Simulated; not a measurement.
# HfB (100): surface energy and levels

This session takes HfB and sets out to find the bulk's equilibrium cell, then compute energy, relaxation and work function or band edges of the (100) face.

Method: DFT PBE, scalar-relativistic, plane waves, PAW.

1 further run of the same task is left out (it didn't finish).

## (1) Starting point

The structure is cubic, space group Fm-3m (No. 225). The conventional cell has a = 4.620 Å, b = 4.620 Å, c = 4.620 Å, α = 90.00°, β = 90.00°, γ = 90.00°. Around Hf (site symmetry m-3m) lie 6 B at 2.31 Å. Around B (site symmetry m-3m) lie 6 Hf at 2.31 Å.

Structure file:

```
Hf B
1.0
     0.00000    2.31000    2.31000
     2.31000    0.00000    2.31000
     2.31000    2.31000    0.00000
Hf B
1 1
Cartesian
  2.3100 2.3100 2.3100
  0.0000 0.0000 0.0000
```

## (2) A first look at the start

The input, input.yaml:

```yaml
crystal:
  lattice:
    - [0.0, 2.3100005622, 2.3100005622]
    - [2.3100005622, 0.0, 2.3100005622]
    - [2.3100005622, 2.3100005622, 0.0]
  atoms:
    - { symbol: Hf, position: [0.5, 0.5, 0.5] }
    - { symbol: B, position: [0.0, 0.0, 0.0] }
basis:
  ecutwfc: 420
kpoints:
  mp_grid: { grid: [6, 6, 6] }
hamiltonian:
  xc: pbe
scf:
  occupations: { method: gaussian, width: 0.1 }
output:
  forces: true
  stress: true
  eigenvalues: true
```

Command:

```console
dft run input.yaml --threads 2 --pin off --max-ram 5632MiB --backend cpu --events-out ev --progress --plain --runs-dir out
```

What it wrote (excerpt; [...] marks lines left out):

```text
[...]
SCF converged after 6 iterations
Free energy (F): -15877.831520 eV
[...]
E sigma→0 (E₀):  -15877.827187 eV
Entropy (-TS):   -0.008667 eV (-4.334 meV/atom)
Fermi energy:    19.451176 eV
[...]
--- Forces (eV/Å), atoms counted from 1 ---
  atom   1  Hf     0.00000000    -0.00000000    -0.00000000
  atom   2  B     -0.00000000    -0.00000000    -0.00000000
[...]
--- Stress (GPa, compression-positive) ---
       29.858593       0.000000       0.000000
        0.000000      29.858593       0.000000
       -0.000000      -0.000000      29.858593
  P = ⅓ Tr σ = 29.8586 GPa (298.586 kbar)
--- Band table (eV; the first three rows and the last of 16) ---
  k-point 0: bands = ["-40.2271", "-8.7279", "-8.7279", "-8.7279", "9.7867", "9.7867", "9.7867", "9.7867", "9.8780", "9.8780", "9.8780", "10.0903", "21.8269", "21.8269", "21.8269", "23.6908", "23.6908", "23.6908", "23.8416"]
[...]
```

Run time: 0.52 s. Hardware: 2 threads of Arm Neoverse V1, shared host; peak memory 0.28 GiB.

The probe gives pressure 29.9 GPa, largest force 0.00 eV/Å, gap on this mesh none (metal). With stress or forces this large, a rough relaxation on a coarse mesh goes ahead of the careful one.

## (3) Rough relaxation on the coarse mesh

Edit input.yaml of step 2 so:

```diff
@@ -11,3 +11,3 @@
 kpoints:
-  mp_grid: { grid: [6, 6, 6] }
+  mp_grid: { grid: [8, 8, 8] }
 hamiltonian:
@@ -20 +20,6 @@
   eigenvalues: true
+relax:
+  adjacent_minimum: "off"
+  f_tol: 0.05
+  max_steps: 80
+  cell: { stress_tol: 0.5 }
```

Command:

```console
dft run input.yaml --threads 2 --pin off --max-ram 5632MiB --backend cpu --events-out ev --progress --plain --runs-dir out
```

What it wrote:

```text
Warning: RAYON_NUM_THREADS=2 ignored (pool sized by the plan → 2); use --threads N
Engine: dft, aarch64-unknown-linux-gnu
Pseudopotentials: kind: paw
Pseudopotential: Hf, paw, valence charge 26, recommended cutoff 420 eV (normal), Hf.paw
Pseudopotential: B, paw, valence charge 3, recommended cutoff 420 eV (normal), B.paw
Functional definition: PBE
  parameter kappa = 0.804
  parameter beta = 0.06672455060314922
  exchange = pbe_x(kappa = kappa, mu = beta*pi^2/3)
  correlation = pbe_c(beta = beta)
Crystal: 2 atoms, lattice volume = 24.653 Å³
Basis set: ecut = 420 eV, 531 PW (Γ), exchange–correlation on 48×48×48 points (8 copies of the dense FFT grid, shifted against one another)
Bands: 19, of which v1, the nominal top of the filled ones, is band 15 counted from 1 (14 counted from 0)
Symmetry: 48 space group operations
Space group: Fm-3m (ITA 225), of the structure as read, at distance tolerance 2.9e-5 Å
k-points: 29 of 512
Non-local potential: Hf, projectors of the file, l = 0: 3, l = 1: 2, l = 2: 2, l = 3: 3
Non-local potential: B, projectors of the file, l = 0: 2, l = 1: 2, l = 2: 1
PAW form: soft (Blöchl's): semilocal exchange-correlation on the pseudo side does not see the compensation charge
PAW one-centre angular grid: Hf, 590 points (default); XC on 64 Gauss nodes
PAW one-centre angular grid: B, 110 points (default); XC on 64 Gauss nodes
Initial density: superposition of atomic densities (neutral atoms: chi_scale 0, normalization atom), corrected by the library's trained network
Initial wavefunctions: pseudopotential atomic-orbital guess
Functional: x = pbe(κ = 0.804, μ = 0.2195149727645171), c = pbe(β = 0.06672455060314922)
SCF iter   1: F=—  HF=-15877.802963 eV  |F-HF|=—  |Δ(HF+E_count)|=         —  Δρ=2.45e-3  dr2=8.48e-4  ethr=1.77e-3  ⟨swp⟩=4.9  Hψ=2327  notcnv=0
preconditioner: auto → Kerker (q_TF=auto, 2.803 Å⁻¹)  [metal: Δε(μ)=0.071 eV  Ē_g=18.108 eV  σ=0.100 eV  W_gap=0.38  n_scr=14 (ndim 8)  ℏωp=38.9 eV  f_vac=0.000  D(μ)=1.50/eV (n_scr^D=14)]
SCF iter   2: F=—  HF=-15877.802764 eV  |F-HF|=—  |Δ(HF+E_count)|=   1.98e-4  Δρ=1.57e-3  dr2=4.06e-4  ethr=2.92e-6  ⟨swp⟩=2.2  Hψ=1114  notcnv=0
SCF iter   3: F=—  HF=-15877.802839 eV  |F-HF|=—  |Δ(HF+E_count)|=   7.45e-5  Δρ=5.98e-4  dr2=5.90e-5  ethr=1.40e-6  ⟨swp⟩=2.1  Hψ=940  notcnv=0
SCF iter   4: F=—  HF=-15877.802735 eV  |F-HF|=—  |Δ(HF+E_count)|=   1.04e-4  Δρ=2.10e-4  dr2=6.09e-6  ethr=2.04e-7  ⟨swp⟩=2.1  Hψ=948  notcnv=0
SCF iter   5: F=—  HF=-15877.802740 eV  |F-HF|=—  |Δ(HF+E_count)|=   5.65e-6  Δρ=5.48e-5  dr2=4.41e-7  ethr=2.10e-8  ⟨swp⟩=3.7  Hψ=1176  notcnv=0
SCF iter   6: F=—  HF=-15877.802738 eV  |F-HF|=—  |Δ(HF+E_count)|=   2.40e-6  Δρ=2.17e-5  dr2=8.19e-8  ethr=3.45e-10  ⟨swp⟩=7.2  Hψ=2957  notcnv=0
SCF iter   7: F=-15877.802737 eV  HF=-15877.802738 eV  |F-HF|=3.90e-8  |Δ(HF+E_count)|=   4.44e-7  Δρ=5.13e-6  dr2=4.26e-9  ethr=2.82e-10  ⟨swp⟩=5.3  Hψ=2213  notcnv=0
SCF 1 converged in 7 iterations: F = -15877.802737 eV  dr2 = 4.26e-9
relax step   1: F+E_penalty+E_count = -15877.80273748 eV  Δ(F+E_penalty+E_count) = +0.000e0 eV  max|allowed force component| = 5.364e-29 eV/Å  Δτ_max = 0.0000 Å  P = +29.864 GPa  Ω = 24.653 Å³  (7 SCF iters, dr2 threshold 1.00e-7 eV, accepted)
Crystal: 2 atoms, lattice volume = 28.437 Å³
Basis set: ecut = 420 eV, 537 PW (Γ), exchange–correlation on 48×48×48 points (8 copies of the dense FFT grid, shifted against one another)
Initial density: handed on by an earlier stage of this run
Initial wavefunctions: those handed on with the density
iter 1 solved again at ethr=2.40e-4 eV; its pass at ethr=3.10e-3 eV (dr2=6.95e-2 eV) is discarded
SCF iter   1: F=—  HF=-15878.119746 eV  |F-HF|=—  |Δ(HF+E_count)|=         —  Δρ=1.32e-2  dr2=7.13e-2  ethr=2.40e-4  ⟨swp⟩=1.6  Hψ=3403  notcnv=0
preconditioner: auto → Kerker (q_TF=auto, 2.737 Å⁻¹)  [metal: Δε(μ)=0.055 eV  Ē_g=17.924 eV  σ=0.100 eV  W_gap=0.30  n_scr=14 (ndim 8)  ℏωp=36.2 eV  f_vac=0.000  D(μ)=1.76/eV (n_scr^D=14)]
SCF iter   2: F=—  HF=-15878.102463 eV  |F-HF|=—  |Δ(HF+E_count)|=   1.73e-2  Δρ=6.02e-3  dr2=1.48e-2  ethr=2.40e-4  ⟨swp⟩=2.6  Hψ=937  notcnv=0
SCF iter   3: F=—  HF=-15878.099465 eV  |F-HF|=—  |Δ(HF+E_count)|=   3.00e-3  Δρ=1.94e-3  dr2=1.23e-3  ethr=5.10e-5  ⟨swp⟩=2.0  Hψ=869  notcnv=0
SCF iter   4: F=—  HF=-15878.098232 eV  |F-HF|=—  |Δ(HF+E_count)|=   1.23e-3  Δρ=9.37e-4  dr2=2.52e-4  ethr=4.25e-6  ⟨swp⟩=2.0  Hψ=964  notcnv=0
SCF iter   5: F=—  HF=-15878.098207 eV  |F-HF|=—  |Δ(HF+E_count)|=   2.58e-5  Δρ=2.35e-4  dr2=1.77e-5  ethr=8.70e-7  ⟨swp⟩=2.3  Hψ=969  notcnv=0  defer=3
SCF iter   6: F=—  HF=-15878.098196 eV  |F-HF|=—  |Δ(HF+E_count)|=   1.03e-5  Δρ=8.66e-5  dr2=2.64e-6  ethr=6.09e-8  ⟨swp⟩=2.1  Hψ=967  notcnv=0  defer=3
SCF iter   7: F=—  HF=-15878.098195 eV  |F-HF|=—  |Δ(HF+E_count)|=   9.55e-7  Δρ=2.09e-5  dr2=1.40e-7  ethr=6.90e-10  ⟨swp⟩=4.7  Hψ=2804  notcnv=0
SCF iter   8: F=-15878.098195 eV  HF=-15878.098195 eV  |F-HF|=6.60e-10  |Δ(HF+E_count)|=   2.57e-7  Δρ=3.98e-6  dr2=3.46e-9  ethr=4.81e-10  ⟨swp⟩=5.6  Hψ=2411  notcnv=0
SCF 2 converged in 8 iterations: F = -15878.098195 eV  dr2 = 3.46e-9
relax step   2: F+E_penalty+E_count = -15878.09819505 eV  Δ(F+E_penalty+E_count) = -2.955e-1 eV  max|allowed force component| = 4.092e-29 eV/Å  Δτ_max = 0.0000 Å  P = -1.208 GPa  Ω = 28.437 Å³  energy of the carried Pulay correction = -3.022e-3 eV  (8 SCF iters, dr2 threshold 2.00e-7 eV, accepted)
Crystal: 2 atoms, lattice volume = 28.268 Å³
iter 1 solved again at ethr=3.47e-7 eV; its pass at ethr=3.10e-3 eV (dr2=1.01e-4 eV) is discarded
SCF iter   1: F=—  HF=-15878.099095 eV  |F-HF|=—  |Δ(HF+E_count)|=         —  Δρ=5.05e-4  dr2=1.00e-4  ethr=3.47e-7  ⟨swp⟩=2.0  Hψ=2995  notcnv=0
preconditioner: auto → Kerker (q_TF=auto, 2.740 Å⁻¹)  [metal: Δε(μ)=0.079 eV  Ē_g=17.761 eV  σ=0.100 eV  W_gap=0.42  n_scr=14 (ndim 8)  ℏωp=36.3 eV  f_vac=0.000  D(μ)=1.63/eV (n_scr^D=14)]
SCF iter   2: F=—  HF=-15878.099077 eV  |F-HF|=—  |Δ(HF+E_count)|=   1.79e-5  Δρ=2.40e-4  dr2=2.24e-5  ethr=3.46e-7  ⟨swp⟩=2.1  Hψ=660  notcnv=0
SCF iter   3: F=—  HF=-15878.099072 eV  |F-HF|=—  |Δ(HF+E_count)|=   5.06e-6  Δρ=5.24e-5  dr2=8.64e-7  ethr=7.72e-8  ⟨swp⟩=2.0  Hψ=848  notcnv=0
SCF iter   4: F=—  HF=-15878.099071 eV  |F-HF|=—  |Δ(HF+E_count)|=   5.65e-7  Δρ=4.33e-5  dr2=5.08e-7  ethr=6.90e-10  ⟨swp⟩=6.7  Hψ=2858  notcnv=0
SCF iter   5: F=-15878.099071 eV  HF=-15878.099071 eV  |F-HF|=4.29e-8  |Δ(HF+E_count)|=   1.24e-7  Δρ=1.74e-5  dr2=4.66e-8  ethr=6.90e-10  ⟨swp⟩=3.7  Hψ=2372  notcnv=0
SCF 3 converged in 5 iterations: F = -15878.099071 eV  dr2 = 4.66e-8
relax step   3: F+E_penalty+E_count = -15878.09907113 eV  Δ(F+E_penalty+E_count) = -8.761e-4 eV  max|allowed force component| = 1.913e-29 eV/Å  Δτ_max = 0.0000 Å  P = -0.214 GPa  Ω = 28.268 Å³  energy of the carried Pulay correction = -2.897e-3 eV  (5 SCF iters, dr2 threshold 2.00e-7 eV, accepted)
Initial wavefunctions: pseudopotential atomic-orbital guess (no wavefunctions were taken with the density)
iter 1 solved again at ethr=2.48e-8 eV; its pass at ethr=3.10e-3 eV (dr2=7.20e-6 eV) is discarded
SCF iter   1: F=—  HF=-15878.102906 eV  |F-HF|=—  |Δ(HF+E_count)|=         —  Δρ=2.89e-4  dr2=3.50e-6  ethr=2.48e-8  ⟨swp⟩=3.0  Hψ=3657  notcnv=0
preconditioner: auto → Kerker (q_TF=auto, 2.740 Å⁻¹)  [metal: Δε(μ)=0.079 eV  Ē_g=17.766 eV  σ=0.100 eV  W_gap=0.42  n_scr=14 (ndim 8)  ℏωp=36.3 eV  f_vac=0.000  D(μ)=1.64/eV (n_scr^D=14)]
SCF iter   2: F=—  HF=-15878.102922 eV  |F-HF|=—  |Δ(HF+E_count)|=   1.65e-5  Δρ=1.56e-4  dr2=1.10e-6  ethr=1.21e-8  ⟨swp⟩=2.1  Hψ=968  notcnv=0
SCF iter   3: F=—  HF=-15878.102924 eV  |F-HF|=—  |Δ(HF+E_count)|=   1.70e-6  Δρ=1.01e-4  dr2=3.75e-7  ethr=3.81e-9  ⟨swp⟩=2.1  Hψ=907  notcnv=0
SCF iter   4: F=—  HF=-15878.102926 eV  |F-HF|=—  |Δ(HF+E_count)|=   1.68e-6  Δρ=9.79e-6  dr2=4.07e-9  ethr=1.29e-9  ⟨swp⟩=2.1  Hψ=664  notcnv=0
SCF iter   5: F=-15878.102926 eV  HF=-15878.102926 eV  |F-HF|=9.28e-11  |Δ(HF+E_count)|=   1.55e-8  Δρ=8.02e-7  dr2=6.90e-11  ethr=6.90e-12  ⟨swp⟩=4.1  Hψ=1899  notcnv=0
SCF 4 converged in 5 iterations: F = -15878.102926 eV  dr2 = 6.90e-11
relax step   4: F+E_penalty+E_count = -15878.10292568 eV  Δ(F+E_penalty+E_count) = -3.855e-3 eV  max|allowed force component| = 1.044e-29 eV/Å  Δτ_max = 0.0000 Å  P = -0.115 GPa  Ω = 28.268 Å³  stress off target by 1.15e-1 GPa  SCF on the basis re-selected at this cell (its energy is not comparable with the rows above)  (5 SCF iters)
basis re-selected at this cell: Δ(F+E_penalty+E_count) = -3.855e-3 eV, ΔP = +0.099 GPa vs the last step (what re-selecting the basis moved, of the pressure what is left beyond the Pulay correction that the steps carried, after the strain that the cell walked since its last selection, with what the two solves' SCF thresholds leave and, on support functions, any second-order correction that the steps lacked; it is no measure of the basis error at this ecutwfc). This SCF's stress stands 1.15e-1 GPa from its target on what of the cell is left free (relax.cell.stress_tol is 5.00e-1 GPa) and its largest allowed force component is 1.04e-29 eV/Å (relax.f_tol is 5.00e-2 eV/Å): within both
SCF converged after 5 iterations
Free energy (F): -15878.102926 eV
Harris-Foulkes:  -15878.102926 eV  (|F-HF|=9.28e-11)
Internal energy: -15878.094740 eV  (E = F + TS)
E sigma→0 (E₀):  -15878.098833 eV
Entropy (-TS):   -0.008186 eV (-4.093 meV/atom)
Fermi energy:    17.033007 eV
--- Per-component energies (eV) ---
  E_band       = 29.861780
  E_kinetic    = 469.237989
  E_local      = -5373.360458  (includes V_loc(G=0)·N_el)
  E_nonlocal   = -1231.256809
  E_hartree    = 2524.557679
  E_xc         = -331.714868
  E_vxc        = -303.796520  (∫ρ·V_xc dr)
  E_paw        = -7006.326408  (= ΣΔE_a)
  E_vpaw       = 1419.921741  (= ΣTr[D̂ρ^β])
  E_aug_tail   = -0.000003  (compensation charges beyond the density's cutoff)
  E_ewald      = -4929.231862
  E_smearing   = -0.008186  (= −TS)
  E_closure    = 0.000000  (closes the sum)
  Σ components = -15878.102926   (vs F -15878.102926, Δ=0.00e0)
--- Forces (eV/Å), atoms counted from 1 ---
  atom   1  Hf     0.00000000    -0.00000000     0.00000000
  atom   2  B     -0.00000000     0.00000000     0.00000000
  max |Σ_I F_I| component: 2.12e-29 eV/Å
--- Stress (GPa, compression-positive) ---
       -0.115427      -0.000000      -0.000000
       -0.000000      -0.115427      -0.000000
       -0.000000      -0.000000      -0.115427
  P = ⅓ Tr σ = -0.1154 GPa (-1.154 kbar)
--- Band table (eV; the first three rows and the last of 29) ---
  k-point 0: bands = ["-43.5427", "-12.0645", "-12.0645", "-12.0645", "6.4563", "6.4690", "6.4690", "6.4690", "6.5201", "6.5201", "6.5201", "7.8480", "18.9962", "18.9962", "18.9962", "20.5848", "20.5848", "20.5848", "20.6569"]
  k-point 1: bands = ["-43.5394", "-12.1311", "-12.0717", "-12.0717", "6.4600", "6.4668", "6.4747", "6.4747", "6.5143", "6.5143", "6.5204", "8.2255", "17.8365", "18.3805", "18.3805", "19.6646", "19.6646", "21.0610", "22.9514"]
  k-point 2: bands = ["-43.5313", "-12.2881", "-12.0893", "-12.0893", "6.4583", "6.4734", "6.4874", "6.4874", "6.5022", "6.5022", "6.5210", "9.2690", "15.9900", "17.0040", "17.0040", "20.5518", "20.5518", "21.5472", "25.5669"]
  k-point 28: bands = ["-43.5121", "-12.3436", "-12.3436", "-12.2245", "6.4824", "6.4836", "6.4836", "6.4957", "6.4964", "6.5036", "6.5036", "11.4642", "15.5964", "15.5964", "15.7442", "21.8283", "21.8283", "23.6383", "23.7238"]
--- Relaxed structure (3 steps of the walk, 3 accepted, 1 SCFs on fresh bases) ---
  F+E_penalty+E_count = -15878.10292568 eV   max|allowed force component| = 1.044e-29 eV/Å   (the final SCF, on the basis selected at the relaxed cell)
  cell:  # Å, volume = 28.2683 Å³
    - [2.0381488131582358e-34, 2.4178149402934115, 2.4178149402934115]
    - [2.4178149402934115, 5.2028525367144805e-34, 2.4178149402934115]
    - [2.4178149402934115, 2.4178149402934115, 1.0748050381889173e-35]
  atoms:
    - { symbol: Hf, position: [0.5, 0.5, 0.5] }
    - { symbol: B, position: [1.7369493828448372e-36, -1.2158645679714412e-35, -3.9949835804696457e-35] }
```

Wall time 2.9 s (2 threads of Arm Neoverse V1, shared host); peak memory 0.3 GiB.

The steps of the relaxation:

| step | energy from step 1 (eV/cell) | largest force component (eV/Å) | pressure (GPa) | volume (Å³) |
| --- | --- | --- | --- | --- |
| 1 | 0.0000 | 0.0000 | 29.86 | 24.65 |
| 2 | -0.2955 | 0.0000 | -1.21 | 28.44 |
| 3 | -0.2963 | 0.0000 | -0.21 | 28.27 |
| 4 | -0.3002 | 0.0000 | -0.12 | 28.27 |

Step 1 is the start. Step 4 repeats the geometry before it on a plane-wave basis chosen anew for that cell, so its energy need not be comparable with the rows above.

Lengths and angles in the start's conventional setting:

|  | before | after | change |
| --- | --- | --- | --- |
| a (Å) | 4.620 | 4.836 | +4.7 % |
| b (Å) | 4.620 | 4.836 | +4.7 % |
| c (Å) | 4.620 | 4.836 | +4.7 % |
| volume (Å³/atom) | 12.33 | 14.13 | +14.7 % |
| shortest distance (Å) | 2.310 | 2.418 | +4.7 % |
| space group (0.01 Å) | Fm-3m | Fm-3m | same |

The run keeps the 48 symmetry operations of the start, so it could not have lowered the symmetry.

## (4) The relaxation

The input, input.yaml:

```yaml
crystal:
  lattice:
    - [0.0, 2.4178149403, 2.4178149403]
    - [2.4178149403, 0.0, 2.4178149403]
    - [2.4178149403, 2.4178149403, 0.0]
  atoms:
    - { symbol: Hf, position: [0.5, 0.5, 0.5] }
    - { symbol: B, position: [0.0, 0.0, 0.0] }
basis:
  ecutwfc: 420
kpoints:
  mp_grid: { grid: [16, 16, 16] }
hamiltonian:
  xc: pbe
scf:
  occupations: { method: gaussian, width: 0.1 }
output:
  forces: true
  stress: true
  eigenvalues: true
  write_density: true
  write_potential: true
  elf: true
  volumetric_format: npy
relax:
  adjacent_minimum: "off"
  f_tol: 0.005
  max_steps: 80
  cell: { stress_tol: 0.05 }
```

Command:

```console
dft run input.yaml --threads 2 --pin off --max-ram 5632MiB --backend cpu --events-out ev --progress --plain --runs-dir out
```

What it wrote (excerpt; [...] marks lines left out):

```text
Warning: RAYON_NUM_THREADS=2 ignored (pool sized by the plan → 2); use --threads N
[...]
[... 4 set-up lines as earlier in the session ...]
[...]
Crystal: 2 atoms, lattice volume = 28.268 Å³
Basis set: ecut = 420 eV, 537 PW (Γ), exchange–correlation on 48×48×48 points (8 copies of the dense FFT grid, shifted against one another)
Bands: 19, of which v1, the nominal top of the filled ones, is band 15 counted from 1 (14 counted from 0)
[... 1 set-up line as earlier in the session ...]
Space group: Fm-3m (ITA 225), of the structure as read, at distance tolerance 3.0e-5 Å
k-points: 145 of 4096
[...]
SCF iter   1: F=—  HF=-15878.113238 eV  |F-HF|=—  |Δ(HF+E_count)|=         —  Δρ=2.11e-3  dr2=1.21e-3  ethr=1.77e-3  ⟨swp⟩=4.0  Hψ=10751  notcnv=0
[...]
       -0.000730      -0.000000      -0.000000
       -0.000000      -0.000730      -0.000000
       -0.000000      -0.000000      -0.000730
  P = ⅓ Tr σ = -0.0007 GPa (-0.007 kbar)
--- Band table (eV; the first three rows and the last of 145) ---
  k-point 0: bands = ["-43.5172", "-12.0387", "-12.0387", "-12.0387", "6.4823", "6.4942", "6.4942", "6.4942", "6.5460", "6.5460", "6.5460", "7.8620", "19.0186", "19.0186", "19.0186", "20.6018", "20.6018", "20.6018", "20.6811"]
[...]
--- Relaxed structure (3 steps of the walk, 3 accepted, 1 SCFs on fresh bases) ---
  F+E_penalty+E_count = -15878.11323819 eV   max|allowed force component| = 3.178e-29 eV/Å   (the final SCF, on the basis selected at the relaxed cell)
  cell:  # Å, volume = 28.2361 Å³
    - [1.146458707401508e-34, 2.4168982910522385, 2.4168982910522385]
    - [2.4168982910522385, -4.331066227961252e-34, 2.4168982910522385]
    - [2.4168982910522385, 2.4168982910522385, -2.165533113980626e-34]
  atoms:
    - { symbol: Hf, position: [0.5, 0.5, 0.5] }
    - { symbol: B, position: [2.5929623895741818e-37, -4.148739823117105e-37, -2.074369911767732e-37] }
```

Wall time 9.6 s (2 threads of Arm Neoverse V1, shared host); peak memory 0.38 GiB.

Relaxation path:

| step | E - E(step 1) (eV/cell) | largest force component (eV/Å) | pressure (GPa) | volume (Å³) |
| --- | --- | --- | --- | --- |
| 1 | 0.0000 | 0.0000 | -0.19 | 28.27 |
| 2 | 0.0000 | 0.0000 | 0.18 | 28.21 |
| 3 | 0.0000 | 0.0000 | 0.00 | 28.24 |
| 4 | 0.0000 | 0.0000 | 0.00 | 28.24 |

Step 1 is the start. Step 4 repeats the geometry before it on a plane-wave basis chosen anew for that cell, so its energy need not be comparable with the rows above.

Lengths and angles in the start's conventional setting:

|  | before | after | change |
| --- | --- | --- | --- |
| a (Å) | 4.836 | 4.834 | 0.0 % |
| b (Å) | 4.836 | 4.834 | 0.0 % |
| c (Å) | 4.836 | 4.834 | 0.0 % |
| volume (Å³/atom) | 14.13 | 14.12 | -0.1 % |
| shortest distance (Å) | 2.418 | 2.417 | 0.0 % |
| space group (0.01 Å) | Fm-3m | Fm-3m | same |

The run keeps the 48 symmetry operations of the start, so it could not have lowered the symmetry.

Axes a, b and c in the maps are those of this run's conventional cell (a, b, c = 4.834, 4.834, 4.834 Å).

Density in a lattice plane of the grid's cell (edges 4.83 and 4.83 Å, at 0.000 of the third edge), which holds Hf and B.

Values in e/Å³, 12 rows by 12 columns:
```
 0.65  0.65  0.44  0.34  1.43  8.99 17.85  8.98  1.43  0.34  0.44  0.65
 0.52  0.44  0.29  0.22  0.37  1.43  2.68  1.43  0.37  0.22  0.29  0.44
 0.44  0.34  0.22  0.18  0.22  0.34  0.44  0.34  0.22  0.18  0.22  0.34
 2.68  1.43  0.37  0.22  0.29  0.44  0.52  0.44  0.29  0.22  0.37  1.43
17.85  8.99  1.43  0.34  0.44  0.65  0.65  0.65  0.44  0.34  1.43  8.98
35.47 17.85  2.68  0.44  0.52  0.65  0.25  0.65  0.52  0.44  2.68 17.85
17.85  8.98  1.43  0.34  0.44  0.65  0.65  0.65  0.44  0.34  1.43  8.99
 2.68  1.43  0.37  0.22  0.29  0.44  0.52  0.44  0.29  0.22  0.37  1.43
 0.44  0.34  0.22  0.18  0.22  0.34  0.44  0.34  0.22  0.18  0.22  0.34
 0.52  0.44  0.29  0.22  0.37  1.43  2.68  1.43  0.37  0.22  0.29  0.44
 0.65  0.65  0.44  0.34  1.43  8.98 17.85  8.99  1.43  0.34  0.44  0.65
 0.25  0.65  0.52  0.44  2.68 17.85 35.47 17.85  2.68  0.44  0.52  0.65
```
Columns run along the first of these edges and rows up along the second, over one cell in 12 and 12 even steps from the bottom left corner. Atoms in the plane (fractional): Hf at (0.00, 0.50), Hf at (0.50, 0.00), B at (0.00, 0.00), B at (0.50, 0.50).

ELF in the same plane.

Values, 12 rows by 12 columns:
```
0.26 0.57 0.71 0.28 0.41 0.80 0.84 0.80 0.41 0.28 0.71 0.57
0.71 0.71 0.62 0.27 0.14 0.41 0.59 0.41 0.14 0.27 0.62 0.71
0.30 0.28 0.27 0.27 0.27 0.28 0.30 0.28 0.27 0.27 0.27 0.28
0.59 0.41 0.14 0.27 0.62 0.71 0.71 0.71 0.62 0.27 0.14 0.41
0.84 0.80 0.41 0.28 0.71 0.57 0.26 0.57 0.71 0.28 0.41 0.80
0.75 0.84 0.59 0.30 0.71 0.26 0.02 0.26 0.71 0.30 0.59 0.84
0.84 0.80 0.41 0.28 0.71 0.57 0.26 0.57 0.71 0.28 0.41 0.80
0.59 0.41 0.14 0.27 0.62 0.71 0.71 0.71 0.62 0.27 0.14 0.41
0.30 0.28 0.27 0.27 0.27 0.28 0.30 0.28 0.27 0.27 0.27 0.28
0.71 0.71 0.62 0.27 0.14 0.41 0.59 0.41 0.14 0.27 0.62 0.71
0.26 0.57 0.71 0.28 0.41 0.80 0.84 0.80 0.41 0.28 0.71 0.57
0.02 0.26 0.71 0.30 0.59 0.84 0.75 0.84 0.59 0.30 0.71 0.26
```
Columns run along the first of these edges and rows up along the second, over one cell in 12 and 12 even steps from the bottom left corner. Atoms in the plane (fractional): Hf at (0.00, 0.50), Hf at (0.50, 0.00), B at (0.00, 0.00), B at (0.50, 0.50).

Both are smooth fields of the valence electrons: close to the nuclei they are not physical.

The highest ELF values outside the cores: 0.76 beside B, off the lines to its neighbours, 0.9 Å from B.

(Part 1 of 2 ends here.)
